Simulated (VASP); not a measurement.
AlAs in VASP 6.6.1, single-point calculation

INCAR

```
SIGMA = 0.02
LASPH = .TRUE.
NSW = 0
LREAL = .FALSE.
NBANDS = 16
GGA = PE
ISMEAR = -1
NELM = 58
LCHARG = .FALSE.
EDIFF = 1E-7
LWAVE = .FALSE.
ENCUT = 520
ISIF = 2
IBRION = -1
PREC = Accurate
```

KPOINTS

```
KPOINTS created by Atomic Simulation Environment
0
Gamma
8 8 8
0 0 0
```

POSCAR

```
Al As
 1.0000000000000000
     0.0000000000000000    2.8105353913000002    2.8656608198000000
     2.8105353913000002    0.0000000000000000    2.8656608198000000
     2.8105353913000002    2.8105353913000002    0.0000000000000000
 Al  As
   1   1
Cartesian
  0.0000000000000000  0.0000000000000000  0.0000000000000000
  1.4052676956500001  1.4052676956500001  1.4328304099000000
```

The recommended PBE PAW datasets give the neutral cell 8 valence electrons.

Command

```
mpirun -np 1 vasp_std
```

OSZICAR

```
N       E                     dE             d eps       ncg     rms          rms(c)
DAV:   1     0.141480210117E+02    0.14148E+02   -0.27735E+03  1888   0.374E+02
DAV:   2    -0.864218493854E+01   -0.22790E+02   -0.21816E+02  2576   0.750E+01
DAV:   3    -0.958606358027E+01   -0.94388E+00   -0.94220E+00  2464   0.137E+01
DAV:   4    -0.959338492630E+01   -0.73213E-02   -0.73209E-02  2488   0.141E+00
DAV:   5    -0.959352196096E+01   -0.13703E-03   -0.13703E-03  2536   0.187E-01    0.323E+00
DAV:   6    -0.940281219784E+01    0.19071E+00   -0.27505E-01  2320   0.144E+00    0.188E+00
DAV:   7    -0.936914679680E+01    0.33665E-01   -0.15030E-01  2464   0.116E+00    0.674E-01
DAV:   8    -0.936981803402E+01   -0.67124E-03   -0.10268E-02  2280   0.363E-01    0.968E-02
DAV:   9    -0.936992913953E+01   -0.11111E-03   -0.38573E-04  2504   0.822E-02    0.553E-02
DAV:  10    -0.937004509047E+01   -0.11595E-03   -0.10531E-04  2272   0.397E-02    0.115E-02
DAV:  11    -0.937006148198E+01   -0.16392E-04   -0.26440E-05  2520   0.191E-02    0.559E-03
DAV:  12    -0.937006172026E+01   -0.23828E-06   -0.15008E-06  2440   0.525E-03    0.153E-03
DAV:  13    -0.937006177147E+01   -0.51212E-07   -0.10766E-07  2536   0.125E-03
   1 F= -.93700618E+01 E0= -.93700618E+01  d E =-.270375E-12
```

Standard output (part)

```
POSCAR found type information on POSCAR AlAs
 POSCAR found :  2 types and       2 ions
 LDA part: xc-table for (Slater+PW92), standard interpolation
 POSCAR, INCAR and KPOINTS ok, starting setup
 WAVECAR not read
 entering main loop
```

From OUTCAR

```
k-points           NKPTS =     59   k-points in BZ     NKDIM =     59   number of bands    NBANDS=     16

   NELECT =       8.0000    total number of electrons

   dimension x,y,z NGX =    30 NGY =   30 NGZ =   30
   dimension x,y,z NGXF=    60 NGYF=   60 NGZF=   60

  energy-cutoff  :      520.00
  volume of cell :       45.27
      direct lattice vectors                 reciprocal lattice vectors
     0.000000000  2.810535391  2.865660820    -0.177902047  0.177902047  0.174479826
     2.810535391  0.000000000  2.865660820     0.177902047 -0.177902047  0.174479826
     2.810535391  2.810535391  0.000000000     0.177902047  0.177902047 -0.174479826

 k-points in reciprocal lattice and weights: KPOINTS created by Atomic Simulation Env
   0.00000000  0.00000000  0.00000000       0.002
   0.12500000 -0.00000000  0.00000000       0.016
   0.25000000 -0.00000000  0.00000000       0.016
   0.37500000 -0.00000000  0.00000000       0.016
   0.50000000 -0.00000000  0.00000000       0.008
   0.12500000  0.12500000  0.00000000       0.004
   0.25000000  0.12500000  0.00000000       0.016
   0.37500000  0.12500000  0.00000000       0.016
   ...

 E-fermi :   4.4051

 k-point     1 :       0.0000    0.0000    0.0000
  band No.  band energies     occupation
      1      -7.9697      2.00000
      2       3.8390      2.00000
      3       3.9376      2.00000
      4       3.9376      2.00000
      5       5.9760      0.00000
      6       8.1859      0.00000
      7       8.1859      0.00000
      8       8.2164      0.00000
      9      12.7307      0.00000
     10      12.7888      0.00000
     11      13.0976      0.00000
     12      15.0210      0.00000
     13      15.5157      0.00000
     14      15.5157      0.00000
     15      18.8319      0.00000
     16      27.4149      0.00000

 k-point     2 :       0.1250   -0.0000    0.0000
  band No.  band energies     occupation
      1      -7.8163      2.00000
      2       2.4777      2.00000
      3       3.7021      2.00000
      4       3.7851      2.00000
      5       6.7144      0.00000
      6       8.4652      0.00000
      7       8.4730      0.00000
      8       8.6253      0.00000
      9      12.1755      0.00000
     10      12.4503      0.00000
     11      13.5056      0.00000
     12      14.8173      0.00000
     13      16.4201      0.00000
     14      16.8143      0.00000
     15      20.1190      0.00000
     16      25.1917      0.00000

 k-point     3 :       0.2500   -0.0000    0.0000
  band No.  band energies     occupation
      1      -7.3906      2.00000
      2       0.5161      2.00000
      3       3.3652      2.00000
      4       3.4843      2.00000
      5       6.5253      0.00000
      6       8.7831      0.00000
      7       8.8542      0.00000
      8      10.3700      0.00000
      9      12.1706      0.00000
     10      12.2546      0.00000
     11      13.3223      0.00000
     12      16.2982      0.00000
     13      18.7262      0.00000
     14      19.1374      0.00000
     15      21.9544      0.00000
     16      21.9951      0.00000

 ...

  Total        0.9204879      0.9204879      0.6117260      0.0000000      0.0000000     -0.0000000
  in kB       32.5758513     32.5758513     21.6488409      0.0000000      0.0000000     -0.0000000
  external PRESSURE =      28.9335145 kB  Pullay stress =       0.0000000 kB

 POSITION                                       TOTAL-FORCE (eV/Angst)
 -----------------------------------------------------------------------------------
      0.00000      0.00000      0.00000         0.000000      0.000000      0.000000
      1.40527      1.40527      1.43283        -0.000000     -0.000000     -0.000000
 -----------------------------------------------------------------------------------
    total drift:                               -0.000000     -0.000000     -0.000000

  FREE ENERGIE OF THE ION-ELECTRON SYSTEM (eV)
  ---------------------------------------------------
  free  energy   TOTEN  =        -9.3700617715 eV

  energy  without entropy=       -9.3700617715  energy(sigma->0) =       -9.37006177
```

It converged. Results: gap between bands v and c on the k mesh 1.37 eV; least direct gap on the k mesh 2.04 eV; pressure 2.9 GPa. Band v is the last that the valence electrons fill when counted band by band, and c is the next.

On sound settings PBE gives a gap of 1.37 eV on its mesh and a pressure of 2.9 GPa for the intended cell.

The run took about 40 s on one core of a shared host (Intel Xeon Platinum 8488C) and held 0.19 GiB at most.
